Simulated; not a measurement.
## Hf₅H₂ polymorphs, one row open

Method: DFT PBE, scalar-relativistic, plane waves, PAW. All cells share a 420 eV cutoff and Γ-centred k meshes spaced about 0.3 Å⁻¹ or finer (0.25 for metals, 2π included). No spin polarisation.

Temperature and zero-point effects are left out. Rows are sorted by volume; energies count from the lowest form computed. Coordination counts Hf atoms around H (those within 1.25 times the shortest such distance or 1.15 times the sum of covalent radii).

```csv
row,form,source,atoms,coordination,V (Å³/atom),gap on mesh (eV),ΔE (meV/atom)
1,P6_3/mmc,invented,14,H 6,16.5,0,92
2,P-3m1,invented,7,H 4,16.8,0,20
3,I4/mmm,invented,7,H 4,16.9,0,6
4,P6_3/mmc,invented,14,H 4,17.0,0,?
5,I4/m,invented,7,H 4,17.0,0,32
6,P-3m1,invented,7,H 4,17.0,0,0
```

The cell of row 4:

```yaml
crystal:
  lattice:
    - [3.21205, 0.00000, 0.00000]
    - [-1.60602, 2.78171, 0.00000]
    - [0.00000, 0.00000, 26.60514]
  atoms:
    - { symbol: Hf, position: [0.33333, 0.66667, 0.04667] }
    - { symbol: Hf, position: [0.66667, 0.33333, 0.15428] }
    - { symbol: Hf, position: [0.33333, 0.66667, 0.45333] }
    - { symbol: Hf, position: [0.66667, 0.33333, 0.34572] }
    - { symbol: Hf, position: [0.33333, 0.66667, 0.25000] }
    - { symbol: Hf, position: [0.66667, 0.33333, 0.95333] }
    - { symbol: Hf, position: [0.33333, 0.66667, 0.84572] }
    - { symbol: Hf, position: [0.66667, 0.33333, 0.54667] }
    - { symbol: Hf, position: [0.33333, 0.66667, 0.65428] }
    - { symbol: Hf, position: [0.66667, 0.33333, 0.75000] }
    - { symbol: H, position: [0.33333, 0.66667, 0.12304] }
    - { symbol: H, position: [0.33333, 0.66667, 0.37696] }
    - { symbol: H, position: [0.66667, 0.33333, 0.87696] }
    - { symbol: H, position: [0.66667, 0.33333, 0.62304] }
```

Q: How far above the lowest form does the open row lie?

A: 42 meV/atom, which puts it above row 5 and below row 1. Counting Hf atoms around H, row 4 and the lowest form (row 6) both have H 4.

An observed structure of this formula, if there is one, may be missing.

The k mesh leaves some 4 meV/atom of noise in the energy of each metallic cell. These runs have no spin–orbit coupling, which can matter for Hf. With hydrogen, zero-point motion can shift such differences by 10 meV/atom or more. Cells relaxed within their symmetry can be saddle points. Some candidate types were left out of the draw beforehand, so a known form may be missing.

Wall times, where recorded: PBE cell relaxation (12 runs, 7 to 14 atoms), 26 s to 8.4 min each on one thread; PBE phonon run, 8 min on 3 threads. They ran on Intel Xeon 6975P-C (Granite Rapids). Launch command of the longest: `dft run input.yaml --threads 1 --pin off --max-ram 2560MiB --backend cpu --events-out ev --progress --plain --runs-dir out`. This isn't a like-for-like benchmark. The hosts were shared, so the times are rough. The program was a development build.
